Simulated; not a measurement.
A run on a free-standing 2H monolayer of WTe2 left the output below. The cell was relaxed with r2SCAN and then strained (in-plane biaxial -3.0 %), with the atoms relaxed again with r2SCAN; k points keep the names of the unstrained zone.

Structure:
```
CELL_PARAMETERS angstrom
3.45356 0.00000 0.00000
-1.72678 2.99087 0.00000
0.00000 0.00000 31.69871
ATOMIC_POSITIONS crystal
W 0.33333 0.66667 0.28392
Te 0.66667 0.33333 0.34182
Te 0.66667 0.33333 0.22603
```
Periodic in the plane only; c spans the vacuum.

Main lines of the log:
```
scf.n_extra_bands = 4 over 23 filled bands (N_el = 46.0): the run solves 27 bands
Pseudopotential: W, paw, valence charge 14, recommended cutoff 420 eV (normal)
Pseudopotential: Te, paw, valence charge 16, recommended cutoff 420 eV (normal)
Functional definition: PBE
Crystal: 3 atoms, lattice volume = 327.421 Å³
Basis set: ecut = 420 eV, 6321 PW (Γ)
Bands: 27, of which v1, the nominal top of the filled ones, is band 23 counted from 1 (22 counted from 0)
Symmetry: 12 space group operations
Space group: P-6m2 (ITA 187)
k-points: 19 of 144 (time reversal used)
preconditioner: auto → Resta (q_TF=auto, 1.967 Å⁻¹)  ε∞=2.4  [insulator: Δε(μ)=1.304 eV  σ=0.020 eV  ℏωp=8.7 eV]
SCF converged after 7 iterations
Free energy (F): -24344.861679 eV
Fermi energy:    -3.980579 eV
--- Per-component energies (eV) ---
  E_band       = -1404.100509
  E_kinetic    = 815.123058
  E_local      = -115368.740434
  E_nonlocal   = -618.219952
  E_hartree    = 57551.728870
  E_xc         = -516.621972
  E_vxc        = -448.644784
  E_paw        = -17888.598984
  E_vpaw       = -887.016544
  E_ewald      = 51680.468154
--- Forces (eV/Å), atoms counted from 1 ---
  atom   1  W       0.00000      0.00000      0.00000
  atom   2  Te      0.00000      0.00000      0.31633
  atom   3  Te      0.00000      0.00000    -0.31633
--- 2D stress c σ (N/m, compression-positive) ---
        4.172913       0.000000       0.000000
        0.000000       4.172913       0.000000
        0.000000       0.000000       0.000000
  P = ½ c Tr σ = 4.1729 N/m
--- Band table (eV; the first three rows and the last of 19) ---
  k-point 0: bands = […, -6.9093, -6.2937, -6.2937, -5.3928, -5.3471, -5.3471, -1.2249, -1.2249, -0.9591, -0.9591]
  k-point 1: bands = […, -7.0181, -6.5729, -6.2001, -5.5044, -5.3907, -5.3812, -1.6457 (-1.6457°), -1.6281 (-1.6281°), -1.1859, -1.1126]
  k-point 2: bands = […, -7.3299, -7.2996, -5.9380, -5.8826, -5.6695, -5.4193, -2.5808, -2.1154, -1.6875, -0.8758]
  k-point 18: bands = […, -9.5883, -8.8806, -8.0312, -7.8208, -6.6472, -4.6102, -3.2337, -2.6802, -1.5548, -0.4564]
```

bands.tsv, columns around the gap (it counts bands from 0):
```tsv
# k_distance	band_18	band_19	band_20	band_21	band_22	band_23	band_24	band_25	band_26
# fermi_ev = -3.980579
# [0, 0, 0] at k_distance = 0.000000
# [0.5, 0, 0] at k_distance = 1.050393
# [0.3333333333, 0.3333333333, 0] at k_distance = 1.656838
# [0.1875, 0.1875, 0] at k_distance = 2.187477
# levels_relative_to = fermi_ev
0.000	-2.313	-2.313	-1.412	-1.367	-1.367	2.756	2.756	3.022	3.022
1.050	-4.336	-3.039	-2.643	-1.695	-0.924	1.396	1.529	2.520	2.856
1.657	-4.900	-4.051	-3.840	-2.667	-0.630	0.747	1.300	2.426	3.524
2.187	-4.266	-3.590	-2.647	-1.880	-1.113	0.590	1.520	1.674	3.213
```
In order the rows are Γ, M, K, Γ–K (0.56).

**Question.** Reconstruct the input.

**Answer.**
```yaml
crystal:
  # lattice and atoms as above
  periodic: [true, true, false]
kpoints:
  mp_grid: { grid: [12, 12, 1] }
  band_path:
    path:
      - [0.0, 0.0, 0.0]
      - [0.5, 0.0, 0.0]
      - [0.3333333333, 0.3333333333, 0.0]
      - [0.1875, 0.1875, 0.0]
    npoints: 1
hamiltonian:
  xc: pbe
scf:
  occupations: { method: fermi_dirac, width: 0.02 }
  n_extra_bands: 4
output:
  forces: true
  stress: true
  eigenvalues: true
```
A stress in N/m and a mesh with one point along c mark a sheet. A single point prints forces and stress when the output block asks for them. Not every key shows in the log; this is the file that was used.

Run as `dft run input.yaml --threads 2 --pin off --max-ram 20275MiB --backend cpu --events-out ev --progress --plain --runs-dir out`. Wall time 7.2 s on 2 threads of AMD EPYC 7R13 Processor (Zen 3), on a shared host, load about 2.6 per core; peak host memory 0.76 GiB.

No spin polarisation and no zero-point or thermal motion.

Spin-orbit coupling is left out, which matters wherever the heavy atoms make up the band edges.
